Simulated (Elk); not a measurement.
Eigenvalues along a path: a virtual crystal with nuclear charges 47.00, 30.50

```
cell (Å)
  3.1130 0.0000 0.0000
  0.0000 3.1130 0.0000
  0.0000 0.0000 3.1130
atom  nuclear charge  fractional position
  1  47.00  0.0000 0.0000 0.0000
  2  30.50  0.5000 0.5000 0.5000
```

The cell is a prototype at a set volume, not relaxed; it needn't be the stable phase.

All numbers are PBE results (scalar-relativistic) from Elk 11.2.3 (with local patches), with a Γ-centred 11×11×11 k mesh, Fermi–Dirac smearing of 0.054 eV, R·Kmax = 7.5, lmax = 8, sphere radii Ag 2.40, Z=30.50 2.40 bohr, no spin polarisation. Methods: all-electron APW+lo with Dirac cores.

This run: nuclear charges 47 and 30.5.

Fractional nuclear charges stand for the mean of neighbouring elements (virtual-crystal approximation).

Elk's basis wasn't converged run by run.

Path points, in fractions of the reciprocal vectors: Γ (0.000, 0.000, 0.000), X (0.000, 0.500, 0.000), M (0.500, 0.500, 0.000), R (0.500, 0.500, 0.500). The distance column jumps between branches of the path. Levels in eV from the Fermi level; bands 5 to 21, counted from the lowest band of the run. The gap is zero.

```
# k(1/Å) point b5 b6 b7 b8 b9 b10 b11 b12 b13 b14 b15 b16 b17 b18 b19 b20 b21
0.000 Γ -11.58 -11.58 -11.25 -11.25 -11.25 -10.94 -6.50 -6.50 -5.05 -5.05 -5.05 4.21 4.21 4.21 9.32 10.10 10.10
0.202 - -11.57 -11.56 -11.26 -11.26 -11.25 -10.77 -6.50 -6.45 -5.13 -5.13 -5.05 2.94 4.50 4.50 9.63 10.08 11.41
0.404 - -11.55 -11.49 -11.27 -11.27 -11.24 -10.27 -6.49 -6.33 -5.35 -5.35 -5.06 0.75 5.30 5.30 9.83 10.00 14.44
0.606 - -11.51 -11.42 -11.29 -11.29 -11.22 -9.46 -6.49 -6.25 -5.61 -5.61 -5.08 -1.30 6.52 6.52 9.90 10.12 14.35
0.807 - -11.48 -11.36 -11.31 -11.31 -11.21 -8.41 -6.49 -6.46 -5.79 -5.79 -5.09 -2.79 8.04 8.04 9.81 10.58 12.16
1.009 X -11.47 -11.34 -11.32 -11.32 -11.21 -7.51 -7.03 -6.48 -5.87 -5.87 -5.10 -3.34 9.29 9.29 9.77 10.68 10.68
1.211 - -11.46 -11.35 -11.32 -11.32 -11.22 -7.33 -7.20 -6.41 -5.82 -5.58 -5.12 -3.31 7.07 8.80 9.31 10.41 10.95
1.413 - -11.45 -11.43 -11.34 -11.27 -11.26 -7.48 -6.87 -6.16 -5.71 -5.20 -4.96 -3.25 4.69 6.26 9.35 10.86 11.71
1.615 - -11.52 -11.46 -11.37 -11.33 -11.18 -7.70 -6.41 -5.62 -5.58 -5.31 -4.17 -3.14 2.59 3.97 9.40 11.52 12.90
1.817 - -11.58 -11.46 -11.39 -11.38 -11.10 -7.81 -6.18 -5.47 -5.39 -4.88 -3.32 -2.97 0.93 2.17 9.44 12.31 12.93
2.018 M -11.61 -11.47 -11.40 -11.40 -11.08 -7.86 -6.11 -5.43 -5.43 -4.54 -2.83 -2.83 0.15 1.40 9.45 12.78 12.78
2.256 - -11.57 -11.46 -11.39 -11.37 -11.11 -7.82 -6.21 -5.46 -5.41 -4.92 -4.02 -2.24 0.62 2.71 9.37 12.13 13.09
2.494 - -11.49 -11.46 -11.36 -11.32 -11.21 -8.01 -6.44 -5.52 -5.50 -5.34 -5.33 -1.04 0.93 5.73 8.61 11.20 14.00
2.732 - -11.48 -11.39 -11.34 -11.32 -11.26 -8.96 -6.42 -5.95 -5.72 -5.49 -5.24 0.41 1.41 7.14 9.11 10.79 15.27
2.970 - -11.52 -11.46 -11.31 -11.29 -11.24 -10.00 -6.43 -6.27 -5.50 -5.34 -5.14 1.98 2.25 5.67 9.97 13.35 13.42
3.208 - -11.57 -11.55 -11.27 -11.26 -11.25 -10.70 -6.48 -6.45 -5.17 -5.15 -5.07 3.44 3.47 4.60 9.84 10.95 11.09
3.446 Γ -11.58 -11.58 -11.25 -11.25 -11.25 -10.94 -6.50 -6.50 -5.05 -5.05 -5.05 4.21 4.21 4.21 9.32 10.10 10.10
3.695 - -11.55 -11.55 -11.26 -11.26 -11.25 -10.68 -6.46 -6.46 -5.19 -5.11 -5.11 3.71 3.79 3.79 10.54 10.85 10.85
3.945 - -11.48 -11.48 -11.29 -11.29 -11.28 -9.92 -6.32 -6.32 -5.45 -5.31 -5.31 2.94 2.95 2.95 12.64 12.64 13.14
4.195 - -11.38 -11.38 -11.35 -11.34 -11.34 -8.85 -6.10 -6.10 -5.58 -5.58 -5.42 2.21 2.21 2.35 11.16 11.73 11.73
4.444 - -11.44 -11.39 -11.39 -11.27 -11.27 -7.93 -6.25 -6.25 -5.45 -5.45 -4.54 1.80 1.80 1.84 8.25 9.13 9.13
4.694 - -11.49 -11.43 -11.43 -11.17 -11.17 -7.44 -6.66 -6.66 -5.01 -5.01 -2.62 1.24 1.83 1.83 6.27 6.84 6.84
4.944 - -11.48 -11.46 -11.46 -11.10 -11.10 -7.20 -6.99 -6.99 -4.64 -4.64 -0.44 1.02 2.33 2.33 4.94 4.94 5.16
5.194 R -11.47 -11.47 -11.47 -11.07 -11.07 -7.11 -7.11 -7.11 -4.48 -4.48 -0.17 3.09 3.09 3.09 3.71 3.71 3.71
5.431 - -11.48 -11.46 -11.46 -11.11 -11.08 -7.20 -7.02 -6.98 -4.68 -4.57 -0.26 0.98 1.71 3.50 3.83 4.79 5.83
5.669 - -11.50 -11.44 -11.43 -11.21 -11.13 -7.37 -6.76 -6.64 -5.14 -4.81 -1.44 -1.08 2.05 4.21 4.60 5.31 8.57
5.907 - -11.49 -11.41 -11.37 -11.31 -11.19 -7.49 -6.44 -6.36 -5.65 -5.20 -2.98 -2.45 3.50 4.92 6.06 6.17 11.49
6.145 - -11.43 -11.40 -11.37 -11.30 -11.26 -7.45 -6.68 -6.14 -6.09 -5.27 -4.33 -3.09 5.40 6.01 7.29 7.98 13.67
6.383 - -11.45 -11.35 -11.33 -11.32 -11.23 -7.26 -7.24 -6.38 -5.94 -5.38 -5.14 -3.29 7.53 7.56 9.07 9.75 12.02
6.621 X -11.47 -11.34 -11.32 -11.32 -11.21 -7.51 -7.03 -6.48 -5.87 -5.87 -5.10 -3.34 9.29 9.29 9.77 10.68 10.68
8.048 R -11.47 -11.47 -11.47 -11.07 -11.07 -7.11 -7.11 -7.11 -4.48 -4.48 -0.17 3.09 3.09 3.09 3.71 3.71 3.71
8.300 - -11.48 -11.46 -11.46 -11.13 -11.07 -7.25 -6.96 -6.96 -4.77 -4.49 -0.10 1.22 1.22 2.48 4.27 5.81 5.81
8.553 - -11.53 -11.44 -11.44 -11.27 -11.07 -7.53 -6.50 -6.50 -5.37 -4.51 -0.64 -0.64 0.03 1.83 5.85 8.39 8.39
8.805 - -11.59 -11.41 -11.41 -11.41 -11.08 -7.77 -5.90 -5.84 -5.84 -4.54 -2.13 -2.13 0.12 1.50 8.03 11.06 11.06
9.057 M -11.61 -11.47 -11.40 -11.40 -11.08 -7.86 -6.11 -5.43 -5.43 -4.54 -2.83 -2.83 0.15 1.40 9.45 12.78 12.78
```

Time and hardware: the Elk run behind this (2 atoms in its input) took 24 s of wall time on one thread of Arm Neoverse V1. The command was `OMP_NUM_THREADS=1 elk`. The host was shared with other jobs, which can slow a run.
